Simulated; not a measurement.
**Two self-consistent states of EuCl2, fluorite type**

Aim: solve EuCl2, fluorite type (a known structure type filled with other elements, at an estimated volume) from each of its saved states, at one geometry and mesh, and see which is lowest and how they differ.

Program: an electronic-structure code. Level of theory: DFT, PBE, plane waves, PAW. These are calculated values, not measurements.

### Step 1. The system as given

It takes space group Fm-3m (No. 225, cubic). The conventional cell has a = 6.946 Å, b = 6.946 Å, c = 6.946 Å, α = 90.00°, β = 90.00°, γ = 90.00°. Eu (site symmetry m-3m) is surrounded by 8 Cl at 3.01 Å. Cl (site symmetry -43m) is surrounded by 4 Eu at 3.01 Å.

Coordinates:

```cif
data_structure
_symmetry_space_group_name_H-M 'P 1'
_symmetry_Int_Tables_number 1
_cell_length_a 4.9112
_cell_length_b 4.9112
_cell_length_c 6.9455
_cell_angle_alpha 90.000
_cell_angle_beta 90.000
_cell_angle_gamma 90.000
_cell_volume 167.53
loop_
_atom_site_label
_atom_site_type_symbol
_atom_site_fract_x
_atom_site_fract_y
_atom_site_fract_z
_atom_site_occupancy
Eu1 Eu 0.00000 0.00000 0.00000 1
Eu2 Eu 0.50000 0.50000 0.50000 1
Cl1 Cl 0.50000 0.00000 0.25000 1
Cl2 Cl 0.00000 0.50000 0.75000 1
Cl3 Cl 0.50000 0.00000 0.75000 1
Cl4 Cl 0.00000 0.50000 0.25000 1
```

The states: A, Eu1 up, Eu2 down (collinear spin); B, Eu1 up, Eu2 up (collinear spin). Each run reads its own saved solution as saved_state.

### Step 2. Run from state A

input.yaml reads:

```yaml
crystal:
  lattice:
    - [3.47276127, 3.47276127, 0.0]
    - [-3.47276127, 3.47276127, 0.0]
    - [0.0, 0.0, 6.94552254]
  atoms:
    - { symbol: Eu, position: [0.0, 0.0, 0.0], spin: 7.0 }
    - { symbol: Eu, position: [0.5, 0.5, 0.5], spin: -7.0 }
    - { symbol: Cl, position: [0.5, 0.0, 0.25] }
    - { symbol: Cl, position: [0.0, 0.5, 0.75] }
    - { symbol: Cl, position: [0.5, 0.0, 0.75] }
    - { symbol: Cl, position: [0.0, 0.5, 0.25] }
kpoints:
  mp_grid: { grid: [5, 5, 4], shift: [0, 0, 0] }
magnetization:
  spin_polarized: true
scf:
  occupations: { method: fermi_dirac }
  lower_state_search: "off"
  max_iter: 200
hamiltonian:
  pseudopotentials: { kind: paw }
  xc: pbe
basis:
  ecutwfc: 420
  fft_grid_basis: typed
output:
  forces: true
  stress: true
  eigenvalues: true
  bader: true
  populations: true
  elf: true
  write_potential: true
  volumetric_format: npy
  dos:
    e_range: [-12, 8]
    de: 0.05
    projected: { site_lists: { Cl: [Cl], Eu: [Eu] } }
checkpoint:
  read: saved_state
```

The program printed (excerpt; [...] marks lines left out):

```text
Warning: checkpoint.read: basis.xc_grid differs: saved 1, current 2 (points along each axis for each point of the dense box; where the key is left out runs that use forces, runs that use the stress, dielectric runs by a finite field, finite-displacement phonons, runs of [...]
Warning: RAYON_NUM_THREADS=1 ignored (pool sized by the plan → 1); use --threads N
Eu: projections on atomic orbitals take those of the free atom [Kr 4d10] 4f7 5s2 5p6 5d0 6s2, of charge +0.00 (hamiltonian.pseudopotentials.projection_atoms); the dataset's partial waves leave at most 1.0e-3 of an orbital's norm unspanned inside its sphere
[...]
Pseudopotentials: kind: paw
Pseudopotential: Eu, paw, valence charge 17, recommended cutoff 420 eV (normal), Eu.paw
Pseudopotential: Cl, paw, valence charge 7, recommended cutoff 420 eV (normal), Cl.paw
Functional definition: PBE
[...]
Crystal: 6 atoms, lattice volume = 167.527 Å³
Basis set: ecut = 420 eV, 3299 PW (Γ), exchange–correlation on 72×72×96 points (8 copies of the dense FFT grid, shifted against one another)
Bands: 46, of which v1, the nominal top of the filled ones, is band 31 counted from 1 (30 counted from 0)
Symmetry: 16 space group operations
Space group: P4/mmm (ITA 123), of the structure as read, at distance tolerance 5.5e-5 Å
Magnetic group: BNS 123.350 (UNI 1010), of the structure as read, at distance tolerance 5.5e-5 Å
k-points: 18 of 100
[...]
Starting moments: Σ|m| = 14 μB on 2 of 6 sites; this step starts from the density that it was given
[...]
Per-site moments (μB) at R_I (Å): [(6.874051654936862, 1.2405935359532179), (-6.874051797733333, 1.2405935359532179), (9.315106728935984e-9, 1.2405935359532179), (9.315107784011681e-9, 1.2405935359532179), (9.315107253551612e-9, 1.2405935359532179), (9.315107343265266e-9, 1.2405935359532179)]
Free energy (F): -21865.265006 eV
[...]
E sigma→0 (E₀):  -21865.263960 eV
Entropy (-TS):   -0.002092 eV (-0.349 meV/atom)
Fermi energy:    9.056068 eV
[...]
--- Forces (eV/Å), atoms counted from 1 ---
  atom   1  Eu     0.00000000    -0.00000000     0.00000000
  atom   2  Eu    -0.00000000     0.00000000     0.00000000
  atom   3  Cl     0.00000000    -0.00000000     0.00000007
  atom   4  Cl     0.00000000     0.00000000    -0.00000007
  atom   5  Cl     0.00000000    -0.00000000    -0.00000007
  atom   6  Cl     0.00000000     0.00000000     0.00000007
[...]
--- Stress (GPa, compression-positive) ---
        0.719531       0.000000       0.000000
        0.000000       0.719531       0.000000
        0.000000       0.000000       0.703428
  P = ⅓ Tr σ = 0.7142 GPa (7.142 kbar)
--- Band table (eV; the first three rows and the last of 36) ---
[...]
--- Löwdin populations: 6 sites ---
  site symbol       q [e]    m [muB]
     0     Eu     16.4442     7.0101
     1     Eu     16.4442    -7.0101
     2     Cl      7.2537     0.0000
     3     Cl      7.2537     0.0000
     4     Cl      7.2537     0.0000
     5     Cl      7.2537     0.0000
  spilling = 0.001559 (of n_electrons = 62.000000)
--- Bader charges: 6 sites ---
  site symbol  charge [e]  shift [e]    m [muB]
     0     Eu      1.5787     0.0000     6.9535
     1     Eu      1.5787     0.0000    -6.9535
     2     Cl     -0.7893     0.0000     0.0000
     3     Cl     -0.7893     0.0000     0.0000
     4     Cl     -0.7893     0.0000     0.0000
     5     Cl     -0.7893     0.0000     0.0000
  estimated error of the sums over rays = 4.7e-4 e
```

Run time: 41 s. Hardware: 1 thread of an Arm CPU, shared host; peak memory 0.54 GiB.

### Step 3. What state A looks like

Counts of states in windows (eV from the Fermi level; tetrahedra), total and projected:

| from | to | total | up | down | Cl p | Eu d | Eu f |
| --- | --- | --- | --- | --- | --- | --- | --- |
| -8.0 | -7.0 | 1.83 | 0.92 | 0.92 | 1.50 | 0.15 | 0.01 |
| -7.0 | -6.0 | 10.57 | 5.28 | 5.28 | 9.16 | 1.01 | 0.04 |
| -6.0 | -5.0 | 11.22 | 5.60 | 5.60 | 10.48 | 0.45 | 0.10 |
| -5.0 | -4.0 | 0.40 | 0.20 | 0.20 | 0.39 | 0.01 | 0.01 |
| -4.0 | -3.0 | 0.00 | 0.00 | 0.00 | 0.00 | 0.00 | 0.00 |
| -3.0 | -2.0 | 0.00 | 0.00 | 0.00 | 0.00 | 0.00 | 0.00 |
| -2.0 | -1.0 | 0.00 | 0.00 | 0.00 | 0.00 | 0.00 | 0.00 |
| -1.0 | 0.0 | 14.00 | 7.00 | 7.00 | 0.09 | 0.02 | 13.85 |
| 0.0 | 1.0 | 0.96 | 0.48 | 0.48 | 0.06 | 0.74 | 0.01 |
| 1.0 | 2.0 | 5.88 | 2.94 | 2.94 | 0.22 | 4.63 | 0.05 |
| 2.0 | 3.0 | 8.39 | 4.20 | 4.20 | 0.44 | 6.05 | 0.18 |

On the mesh the valence top lies at -0.84 eV and the conduction bottom at 0.38 eV on this scale.

Gathered by element (positive charge: electrons given up): Löwdin charges also hold the electrons that the projection spills.

| element | atoms | Bader charge (e) | Bader volume (Å³) | Löwdin charge (e) | Bader moment, size (μB) |
| --- | --- | --- | --- | --- | --- |
| Eu | 2 | +1.58 | 20.7 | +0.56 | 6.95 |
| Cl | 4 | -0.79 | 30.5 | -0.25 | 0.00 |

The main site moments: Eu1 up, Eu2 down.

### Step 4. State B: the run

Edit input.yaml of step 2 so:

```diff
@@ -7,3 +7,3 @@
     - { symbol: Eu, position: [0.0, 0.0, 0.0], spin: 7.0 }
-    - { symbol: Eu, position: [0.5, 0.5, 0.5], spin: -7.0 }
+    - { symbol: Eu, position: [0.5, 0.5, 0.5], spin: 7.0 }
     - { symbol: Cl, position: [0.5, 0.0, 0.25] }
@@ -14,2 +14,13 @@
   mp_grid: { grid: [5, 5, 4], shift: [0, 0, 0] }
+  band_path:
+    path:
+      - [0.0, 0.0, 0.0]
+      - [0.5, 0.5, 0.0]
+      - [0.625, 0.375, 0.25]
+      - [0.75, 0.0, 0.0]
+      - [0.0, 0.0, 0.0]
+      - [0.5, 0.0, 0.5]
+      - [0.75, 0.25, 0.0]
+      - [0.5, 0.5, 0.0]
+    npoints: 8
 magnetization:
```

The program printed (excerpt; [...] marks lines left out):

```text
Warning: checkpoint.read: basis.xc_grid differs: saved 1, current 2 (points along each axis for each point of the dense box; where the key is left out runs that use forces, runs that use the stress, dielectric runs by a finite field, finite-displacement phonons, runs of [...]
Warning: RAYON_NUM_THREADS=1 ignored (pool sized by the plan → 1); use --threads N
Eu: projections on atomic orbitals take those of the free atom [Kr 4d10] 4f7 5s2 5p6 5d0 6s2, of charge +0.00 (hamiltonian.pseudopotentials.projection_atoms); the dataset's partial waves leave at most 1.0e-3 of an orbital's norm unspanned inside its sphere
[...]
[... 4 set-up lines as earlier in the session ...]
[...]
Crystal: 6 atoms, lattice volume = 167.527 Å³
Basis set: ecut = 420 eV, 3299 PW (Γ), exchange–correlation on 72×72×96 points (8 copies of the dense FFT grid, shifted against one another)
[...]
  atom   4  Cl     0.00000000     0.00000000    -0.00000000
  atom   5  Cl     0.00000000    -0.00000000    -0.00000000
  atom   6  Cl     0.00000000    -0.00000000    -0.00000000
[...]
--- Stress (GPa, compression-positive) ---
        0.700733      -0.000000       0.000000
        0.000000       0.700733       0.000000
        0.000000       0.000000       0.700910
  P = ⅓ Tr σ = 0.7008 GPa (7.008 kbar)
--- Band table (eV; the first three rows and the last of 36) ---
[...]
--- Löwdin populations: 6 sites ---
  site symbol       q [e]    m [muB]
     0     Eu     16.4447     7.0204
     1     Eu     16.4447     7.0204
     2     Cl      7.2535    -0.0155
     3     Cl      7.2535    -0.0155
     4     Cl      7.2535    -0.0155
     5     Cl      7.2535    -0.0155
  spilling = 0.001559 (of n_electrons = 62.000000)
--- Bader charges: 6 sites ---
  site symbol  charge [e]  shift [e]    m [muB]
     0     Eu      1.5788     0.0000     6.9581
     1     Eu      1.5788     0.0000     6.9581
     2     Cl     -0.7894     0.0000     0.0210
     3     Cl     -0.7894     0.0000     0.0210
     4     Cl     -0.7894     0.0000     0.0210
     5     Cl     -0.7894     0.0000     0.0210
  estimated error of the sums over rays = 4.7e-4 e
```

Wall time 60 s (1 thread of an Arm CPU, shared host); peak memory 0.72 GiB.

### Step 5. What state B looks like

Counts of states in windows (eV from the Fermi level; tetrahedra), total and projected:

| from | to | total | up | down | Cl p | Eu d | Eu f |
| --- | --- | --- | --- | --- | --- | --- | --- |
| -8.0 | -7.0 | 1.62 | 0.91 | 0.71 | 1.32 | 0.13 | 0.01 |
| -7.0 | -6.0 | 10.57 | 5.24 | 5.33 | 9.16 | 1.02 | 0.04 |
| -6.0 | -5.0 | 11.21 | 5.59 | 5.62 | 10.46 | 0.45 | 0.10 |
| -5.0 | -4.0 | 0.61 | 0.26 | 0.35 | 0.58 | 0.01 | 0.01 |
| -4.0 | -3.0 | 0.00 | 0.00 | 0.00 | 0.00 | 0.00 | 0.00 |
| -3.0 | -2.0 | 0.00 | 0.00 | 0.00 | 0.00 | 0.00 | 0.00 |
| -2.0 | -1.0 | 0.00 | 0.00 | 0.00 | 0.00 | 0.00 | 0.00 |
| -1.0 | 0.0 | 14.00 | 14.00 | 0.00 | 0.09 | 0.03 | 13.85 |
| 0.0 | 1.0 | 0.85 | 0.84 | 0.01 | 0.05 | 0.65 | 0.01 |

On the mesh the valence top lies at -0.80 eV and the conduction bottom at 0.32 eV on this scale. The bands computed are complete only to about 2.2 eV above the Fermi level.

By element, from the tables in the log (a charge is positive for electrons lost): Löwdin charges also hold the electrons that the projection spills.

| element | atoms | Bader charge (e) | Bader volume (Å³) | Löwdin charge (e) | Bader moment, size (μB) |
| --- | --- | --- | --- | --- | --- |
| Eu | 2 | +1.58 | 20.7 | +0.56 | 6.96 |
| Cl | 4 | -0.79 | 30.5 | -0.25 | 0.02 |

The main site moments: Eu1 up, Eu2 up.

### Step 6. The states side by side

| state | free energy (meV/atom) | largest site moment (μB) | size of the net moment (μB/cell) | gap (eV) | pressure (GPa) | largest force (eV/Å) | SCF cycles |
| --- | --- | --- | --- | --- | --- | --- | --- |
| A | 0.6 | 6.87 | 0.00 | 1.22 | 0.7 | 0.00 | 7 |
| B | 0.0 | 6.88 | 14.00 | 1.11 | 0.7 | 0.00 | 8 |

What this shows: States B and A are level within 1 meV per atom.

Limits of this run: an open f shell without a U or exact exchange, whose levels then sit too near the Fermi level.
